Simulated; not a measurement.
GdSe2 (fluorite structure)

Computed with an electronic-structure code (plane waves, PAW, 420 eV cutoff): PBE+U (U_eff = 6 eV on Gd 4f), scalar-relativistic, collinear spin, 8×8×8 k-mesh, Gaussian smearing of 0.05 eV. The datasets are the program's generated set soft_2.

```cif
data_structure
_symmetry_space_group_name_H-M 'P 1'
_symmetry_Int_Tables_number 1
_cell_length_a 4.8968
_cell_length_b 4.8968
_cell_length_c 4.8968
_cell_angle_alpha 60.000
_cell_angle_beta 60.000
_cell_angle_gamma 60.000
_cell_volume 83.03
loop_
_atom_site_label
_atom_site_type_symbol
_atom_site_fract_x
_atom_site_fract_y
_atom_site_fract_z
_atom_site_occupancy
Gd1 Gd 0.00000 0.00000 0.00000 1
Se1 Se 0.25000 0.25000 0.25000 1
Se2 Se 0.75000 0.75000 0.75000 1
```

The start was a prototype's sites filled with these elements, not a measured cell.

Magnetic state: ferromagnetic, site spin moments Gd 7.03; Se -0.06 μB.

The cell is relaxed to zero pressure at this level.

Path: Γ–X–U | K–Γ–L–W–X, with Γ = (0.000, 0.000, 0.000), X = (0.500, 0.000, 0.500), U = (0.625, 0.250, 0.625), K = (0.375, 0.375, 0.750), L = (0.500, 0.500, 0.500), W = (0.500, 0.250, 0.750) in reciprocal vectors of the calculation's cell.

Question: Is it a metal or an insulator, and if it has a gap, where are the band edges on this path?

Answer: A metal: bands cross the Fermi level.

Bands as a text map, energy in eV from the Fermi level (dashes), each leg drawn with the same width, + spin up, o spin down, # both:
```
  2.86 |ooo #+      oo       ooooo +++   +++++++++ o    
  2.57 |  ++ ooooooo +++++++++    +   ++++        + oooo
  2.29 |+++ ++     ++        +++++                 ++   
  2.00 |      +++++                                  +++
  1.71 |                                                
  1.43 |                                                
  1.14 |       +++++                               +++++
  0.86 |       ooooo#+++                      ++++#ooooo
  0.57 |      #      ooo+                    +oooo      
  0.29 |+##+            o#o###+++           +o          
  0.00 |o--o#o------------+---ooo#----------o-----------
 -0.29 | #   ##oooooooooo    #   o#        ###########oo
 -0.57 |       ++++##+++++        ##      #+        #+++
 -0.86 |            +#oo o  #       #    ##       o#    
 -1.14 |  # #         ++# # #      # #####       #+     
 -1.43 |                   #        #   +####   #       
 -1.71 |                 ###         ###o    ####       
 -2.00 |   #             #o#        +##oo  ##    #      
 -2.29 |                # #         o  ####       ##    
 -2.57 |  #   o#########   ##      #o##+##          ####
 -2.86 |    ##+   +#######  ##    ##+    +#        ##+  
 -3.14 |####+             o########        #o    o#     
 -3.43 |                 #+                 #####+      
 -3.71 |     #          #                    ####       
 -4.00 |      o    oo###                         ##o    
 -4.29 |      +####++                              +####
 -4.57 |                                                
 -4.86 |                                                
        Γ      X      UK       Γ       L       W       X
```

For elements this heavy, spin–orbit coupling would shift levels and gaps; it isn't included here. The run wasn't fully tested for a lower electronic state. Site moments are of spin, integrated over atomic spheres. A displaced or strained copy of the relaxed cell lay 1.4 meV/atom lower, so the structure isn't a true minimum at this level, unless the mesh, which matters in a metal, makes it so. The moments were started parallel, and the real magnetic order may be another.

Time and hardware: of two timed runs behind this (inputs of 3 atoms), the shorter needed 29 s of wall time and the longer 2.7 min, on 2 threads of Arm Neoverse V2. Among them: PBE+U single point, 2.7 min. Launch command: `dft run input.yaml --threads 2 --pin off --max-ram 2662MiB --backend cpu --events-out ev --progress --plain --runs-dir out`. The hosts were shared, and the program was a development build.
